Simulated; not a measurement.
LaYN2 (ordering on wurtzite): the band gap by level of theory

All numbers come from an electronic-structure code. These are computed values for a non-magnetic cell that may be hypothetical; none is a measurement.

An ordered 8-atom cell of LaYN2 on the wurtzite lattice (Pmn2_1), relaxed with r2SCAN. It is orthorhombic, Pmn2_1 (No. 31); a = 4.044 Å, b = 7.135 Å, c = 5.399 Å in the conventional setting, 19.47 Å³ an atom. Y is surrounded by 4 N at 2.31–2.32 Å; La is surrounded by 5 N at 2.44–2.89 Å; N is surrounded by 3 Y at 2.31–2.32 Å and 1 La at 2.45 Å; N is surrounded by 1 Y at 2.31 Å and 4 La at 2.44–2.89 Å.

```cif
data_structure
_symmetry_space_group_name_H-M 'Pmn2_1'
_symmetry_Int_Tables_number 31
_cell_length_a 4.0437
_cell_length_b 7.1349
_cell_length_c 5.3990
_cell_angle_alpha 90.000
_cell_angle_beta 90.000
_cell_angle_gamma 90.000
_cell_volume 155.77
loop_
_atom_site_label
_atom_site_type_symbol
_atom_site_symmetry_multiplicity
_atom_site_Wyckoff_symbol
_atom_site_fract_x
_atom_site_fract_y
_atom_site_fract_z
_atom_site_occupancy
Y1 Y 2 a 0.00000 0.07997 0.03427 1
La1 La 2 a 0.50000 0.59155 0.03743 1
N1 N 2 a 0.00000 0.06922 0.60609 1
N2 N 2 a 0.50000 0.59785 0.57221 1
```

Relaxed lattice by functional, symmetry kept:

| functional | k mesh | a (Å) | b (Å) | c (Å) | volume (Å³/atom) |
| --- | --- | --- | --- | --- | --- |
| PBE | 6×4×4 | 4.021 | 7.081 | 5.536 | 19.70 |
| r2SCAN | 6×4×4 | 4.044 | 7.135 | 5.399 | 19.47 |

Gaps on the r2SCAN cell, each the least over its mesh and the special points:
```tsv
level	k mesh	gap (eV)	kind	edges	least direct gap (eV)	rough cost
PBE+SOC	6×4×6	1.69	indirect	Γ → (0.286, 0.229, 0)	1.73	6 core-minutes
r2SCAN	6×4×6	2.00	indirect	Γ → (0.286, 0.229, 0)	2.11	110 core-seconds
HSE06	4×2×4	2.71	indirect	Γ → (0.286, 0.229, 0)	2.81	10 core-minutes
PBE0	4×2×4	3.43	indirect	Γ → (0.286, 0.229, 0)	3.50	10 core-minutes
```
Wave cutoffs: 420 eV, 500 eV (r2SCAN).
Points off the special ones are mesh points or PBE's searched band edges, reused at the other levels. PBE's own run along the path (1.73 eV) came before the search for the edges and missed one, so it isn't listed.
Costs come from shared machines and give only the order. The runs had 4 threads of Arm Neoverse V1 (shared host).

HSE06 gives an indirect gap of 2.71 eV, from Γ to k = (0.286, 0.229, 0); the least direct gap is 2.81 eV at Γ.

Direct and least gap lie within 0.04 eV at some levels, so the kind of gap isn't settled.

r2SCAN (ground state on 6×4×4): ε∞: 6.36, 6.42 and 6.27 along x, y and z. Born charges, averaged over directions: Y +3.07, La +3.65, N -3.49 to -3.24 e.

Only the levels marked +SOC include spin-orbit coupling.

Coordinates of k points refer to the reciprocal vectors of the primitive cell of the runs.

The meshes of the hybrids are coarse, so their gaps aren't converged to the digits shown.
